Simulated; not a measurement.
Understanding GdCl3 (BiF3-type structure) from first principles

Method: PBE, scalar-relativistic; collinear spin; PAW, 420 eV, Γ-centred 10×10×10 mesh, 0.05 eV Gaussian smearing; PAW files: the program's generated set soft_2.

This is a trial structure; measured cells of the compound in the Crystallography Open Database are in space group P63/m.

The relaxed structure (symmetry read at 0.01 Å). The structure is cubic, space group Fm-3m (No. 225). The conventional cell has a = 6.985 Å, b = 6.985 Å, c = 6.985 Å, α = 90.00°, β = 90.00°, γ = 90.00°. Around Gd (site symmetry m-3m) lie 8 Cl at 3.02 Å. Cl (site symmetry m-3m) is surrounded by 8 Cl at 3.02 Å. Cl (site symmetry -43m) is surrounded by 4 Gd at 3.02 Å and 4 Cl at 3.02 Å. (Neighbours are counted to 15 % beyond the shortest distance.)

**Question.** Should it be a metal or an insulator?

**Answer.** Formal charges Gd³⁺, Cl⁻ leave Gd³⁺ with an open 4f⁷ shell. A part-filled shell gives a gap only if something splits it: here on each such atom exchange fills one spin channel and leaves the other empty, so the half-filled shell acts almost as a closed one, and the gap is 0.74 eV.

**Question.** What kind of gap is it?

**Answer.** It is indirect by only 0.01 eV, as good as direct: 0.74 eV. Within 0.6 eV of the edges the projected states are 92 % Cl 3p at the top of the valence band and 97 % Gd 4f at the bottom of the conduction band. Without a U the empty f levels lie too low, so this edge is partly the functional's doing; with a U it could pass to the Gd d band and the gap widen.

**Question.** What moment should the f shell carry?

**Answer.** Hund's first rule gives Gd³⁺ with 7 f electrons 7 unpaired spins, a spin moment of 7 μB; the run has 6.88 μB on Gd (atomic spheres) and 7.17 f electrons on orthogonalised orbitals. The moment is close to the ion's, so in this run the shell is localised and nearly fully polarised.

**Question.** How ionic is it?

**Answer.** Bader charges against formal ones: Gd +2.08 (+3), Cl −0.69 (−1). The cations give up 69 % of the formal charge; Bader charges stay under formal ones because the anions' density reaches into the cations' basins.

**Question.** How stiff is it, in energy terms?

**Answer.** B0·V0 = 60.2 GPa × 21.29 Å³ = 8.00 eV/atom sets the scale: near the minimum ΔE ≈ ½ B0 V0 x², with x = V/V0 − 1, and a pressure of 0.6 GPa squeezes the volume by about 1 %. At the ends of the curve: x = −5.5 % predicts 11.9 meV/atom and the run gives 13.3; x = +10.0 % predicts 40.4 meV/atom and the run gives 33.7. The curve is steeper than the parabola on the compressed side and flatter on the expanded side: the bulk modulus rises with pressure.

All results together:

```
Volume                                                : 21.30 Å³/atom
Band gap                                              : 0.74 eV
Smallest direct gap                                   : 0.75 eV (over both spins)
Magnetic state                                        : ferromagnetic
Site spin moments                                     : Gd 6.88 μB
Spin moment of the cell                               : 7.00 μB
Bader charges                                         : Gd 2.08; Cl -0.66, -0.71 e
f electrons (orthogonalised atomic orbitals)          : Gd 7.17
Formation energy from the elements (0 K, uncorrected) : -1.80 eV/atom
Bulk modulus (Birch–Murnaghan)                        : 60 GPa
Pressure derivative B0′                               : 4.7
Elastically stable                                    : no (eigenvalue of -9.5 GPa)
```

Semilocal functionals without a U place occupied f levels too high and empty ones too low, so gaps that touch them come out too small. No spin–orbit coupling, a notable omission for heavy elements. Site moments are of spin, integrated over atomic spheres. The moments were started parallel, and the real magnetic order may be another.

Cost: 9 of the runs behind this (inputs of 4 atoms) took 13 s to 3.1 min of wall time each (median 14 s), on 2 threads of Arm Neoverse V2. Of these: PBE single point (7 runs), 13 to 17 s each; PBE elastic-constant run, 3.1 min. Launch command: `dft run input.yaml --threads 2 --pin off --max-ram 2662MiB --backend cpu --events-out ev --progress --plain --runs-dir out`. Each time covers all that its run computed. The hosts were shared with other jobs. The program was a development build.
